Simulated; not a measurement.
# CrSi6Mo2: stable or not

It was reached by relaxing an invented guess, and it needn't be the stable form of this composition.

These are results of DFT PBE, scalar-relativistic, plane waves, PAW, not measurements. Settings of the last relaxation (9-atom cell): 420 eV, 12×12×12 k points, Gaussian smearing of 0.10 eV, no spin polarisation.

```cif
data_structure
_symmetry_space_group_name_H-M 'P 1'
_symmetry_Int_Tables_number 1
_cell_length_a 6.3462
_cell_length_b 6.3462
_cell_length_c 6.3462
_cell_angle_alpha 150.971
_cell_angle_beta 104.550
_cell_angle_gamma 82.785
_cell_volume 117.61
loop_
_atom_site_label
_atom_site_type_symbol
_atom_site_fract_x
_atom_site_fract_y
_atom_site_fract_z
_atom_site_occupancy
Cr1 Cr 0.50000 0.50000 0.00000 1
Si1 Si 0.17601 0.83788 0.33812 1
Si2 Si 0.83057 0.50000 0.33057 1
Si3 Si 0.50024 0.16212 0.33812 1
Si4 Si 0.49976 0.83788 0.66188 1
Si5 Si 0.16943 0.50000 0.66943 1
Si6 Si 0.82399 0.16212 0.66188 1
Mo1 Mo 0.83341 0.83341 0.00000 1
Mo2 Mo 0.16659 0.16659 0.00000 1
```

The zero of energy is the elements' standard structures at the same level; no fitted shifts are applied.

**Question.** These tests were run: energy against the elements; random kick, then relaxation without symmetry; phonons at Γ; elastic tensor. What do they show?

**Answer.**

```tsv
test	result
energy against the elements	−0.44 eV/atom
random kick, then relaxation without symmetry	returns
phonons at Γ	lowest optical mode 192 cm⁻¹
elastic tensor	least eigenvalue 182 GPa
```

It fails none of these tests. Whether a mixture of other phases lies lower isn't tested here. Phonons away from Γ weren't computed.

Trial moments died out on the coarse mesh, so the last step has no spin; another magnetic start might hold. The kick test ran on a coarse mesh. The run for the phonons used a 12×12×12 k mesh and Fermi–Dirac smearing of 0.15 eV. The run for the elastic tensor used a 12×12×12 k mesh and Fermi–Dirac smearing of 0.15 eV.

Wall time of the runs, where recorded: PBE single point (2 runs, 9 atoms), 1.7 to 8 s each; PBE cell relaxation (9 atoms), 23 s; PBE elastic-constant run (9 atoms), 14 min; PBE phonon run, 19 min. They ran on 4 threads of AMD EPYC 9R45 (Zen 5). Launch command: `dft run input.yaml --threads 4 --pin off --max-ram 8192MiB --backend cpu --events-out ev --progress --plain --runs-dir out`. The times give a sense of scale, and aren't a controlled comparison. The hosts were shared, so the times are rough. The program was a development build.
